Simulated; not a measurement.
Theory: DFT PBE, scalar-relativistic, plane waves, PAW. Settings: cutoff 420 eV, Γ-centred meshes spaced at most about 0.3 Å⁻¹, and about 0.25 Å⁻¹ or finer for metals (2π included), Gaussian smearing. No spin polarisation.

Temperature and zero-point effects are left out.

Task: Which of these relaxed structures of BeSe5 is the lowest in energy?
A.

```xyz
6
Lattice="7.2427 0.0000 0.0000 -3.6213 6.2723 0.0000 0.0000 0.0000 3.5119" Properties=species:S:1:pos:R:3 pbc="T T T"
Be    0.0000    0.0000    0.0000
Se    0.0000    4.1816    0.0000
Se    3.6213    2.0908    0.0000
Se    3.6213    0.0000    1.7560
Se    1.8107    3.1362    1.7560
Se   -1.8107    3.1362    1.7560
```

B.

```xyz
6
Lattice="0.0000 3.9866 3.9866 3.9866 0.0000 3.9866 3.9866 3.9866 0.0000" Properties=species:S:1:pos:R:3 pbc="T T T"
Be    0.0000    0.0000    0.0000
Se    1.9933    1.9933    1.9933
Se    4.9903    4.9903    4.9903
Se    4.9903    2.9828    2.9828
Se    2.9828    4.9903    2.9828
Se    2.9828    2.9828    4.9903
```

C.

```xyz
6
Lattice="9.2637 0.0000 0.0000 -4.6318 8.0226 0.0000 0.0000 0.0000 2.6757" Properties=species:S:1:pos:R:3 pbc="T T T"
Be    0.0000    0.0000    0.0000
Se    0.0000    5.3484    0.0000
Se    4.6318    2.6742    0.0000
Se    4.6318    0.0000    0.0000
Se   -2.3159    4.0113    0.0000
Se    2.3159    4.0113    0.0000
```

D.

```xyz
6
Lattice="6.4299 0.0000 0.0000 -3.2149 5.5684 0.0000 0.0000 0.0000 3.4182" Properties=species:S:1:pos:R:3 pbc="T T T"
Be    0.0000    0.0000    1.7091
Se    0.0000    3.7123    1.7091
Se   -2.3705    4.1059    0.0000
Se    4.7411    0.0000    0.0000
Se    0.8444    1.4625    0.0000
Se    3.2149    1.8561    1.7091
```

Result: D. The next of these, C, lies 0.30 eV/atom higher. Forms: D P-62m; C P6/mmm; A P6/mmm; B F-43m. Counting Se atoms around Be (those within 1.25 times the shortest such distance or 1.15 times the sum of covalent radii, 1.27 where that leaves under three; a plus sign parts nearer from farther groups; the shortest distance is added where it exceeds 1.18 times the sum of covalent radii): D has Be 6; C has Be 6+18 from 4.6 Å; A has Be 18 from 4.0 Å; B has Be 16 from 3.3 Å. All come from invented guesses. The lowest form computed isn't among them: it has space group R-3m (No. 166), 21.2 Å³/atom and lies 130 meV/atom below the best shown. Even the lowest of the cells shown lies +0.31 eV/atom against the elements.

Be atoms have no neighbour within bonding distance in P6/mmm at 26.6 Å³/atom, F-43m, so such a cell has in effect fallen apart. Cells relaxed within their symmetry can be saddle points. Some types were kept out of the candidates beforehand, so the set may lack a known form.
